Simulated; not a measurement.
Wanted: the native input for a run.

| Quantity | Value |
| --- | --- |
| Task | relaxation of cell and atoms |
| Functional | PBEsol |
| Dispersion | D3(BJ) |
| Potentials or basis | built-in PAW |
| Cutoff | 420 eV (not typed: the program's choice for these potentials) |
| k mesh | 10 × 10 × 5 |
| Occupations | fermi-dirac, width 0.05 eV |
| Spin | no spin polarisation |

ZrAs:

```xyz
2
Lattice="2.9486 0.0000 0.0000 -1.4743 2.5535 0.0000 0.0000 0.0000 5.8101" Properties=species:S:1:pos:R:3 pbc="T T T"
Zr    0.0000    0.0000    2.2580
As    0.0000    0.0000    5.7292
```

The cell was built by a generator and needn't be a form met in nature.

The input as run:

input.yaml

```yaml
crystal:
  lattice:
    - [2.9485508, 0.0, 0.0]
    - [-1.4742754, 2.5535199, 0.0]
    - [0.0, 0.0, 5.81008227]
  atoms:
    - { symbol: Zr, position: [0.0, 0.0, 0.38862889] }
    - { symbol: As, position: [0.0, 0.0, 0.98608461] }
hamiltonian:
  xc: pbesol
  pseudopotentials: { kind: paw }
  dispersion: d3bj
kpoints:
  mp_grid: { grid: [10, 10, 5] }
scf:
  occupations: { method: fermi_dirac, width: 0.05 }
output:
  forces: true
  stress: true
  eigenvalues: true
relax:
  f_tol: 0.01
  max_steps: 40
  cell: { stress_tol: 0.05 }
```

Potentials or basis: built-in PAW.

Run with:

```sh
$ dft run input.yaml --threads 2 --pin off --max-ram 5632MiB --backend cpu --events-out ev --progress --plain --runs-dir out
```

Results of the run:

```json
{
 "Relaxed volume": "20.58 Å³/atom",
 "Relaxed cell": "a = 2.998 Å, b = 2.998 Å, c = 5.289 Å, α = 90.00°, β = 90.00°, γ = 120.00°",
 "Space group after relaxing (to 0.05 Å)": "P6/mmm (No. 191)",
 "Energy gained by relaxing": "594.7 meV/atom",
 "Ionic steps": "8",
 "Pressure after relaxing": "0.0 GPa",
 "Band gap on the k mesh": "none (metal or under the smearing width)"
}
```

Caveat: the plane-wave basis is chosen anew once the cell has moved, so the energies of steps on either side of that aren't comparable; the PAW data sets come from PBE, with cores solved anew for the run's functional, which leaves a small shift of forces and pressure.

It took 20 s on 2 threads of Intel(R) Xeon(R) Platinum 8259CL CPU @ 2.50GHz (Skylake/Cascade Lake) (shared host), peak memory 0.44 GiB.
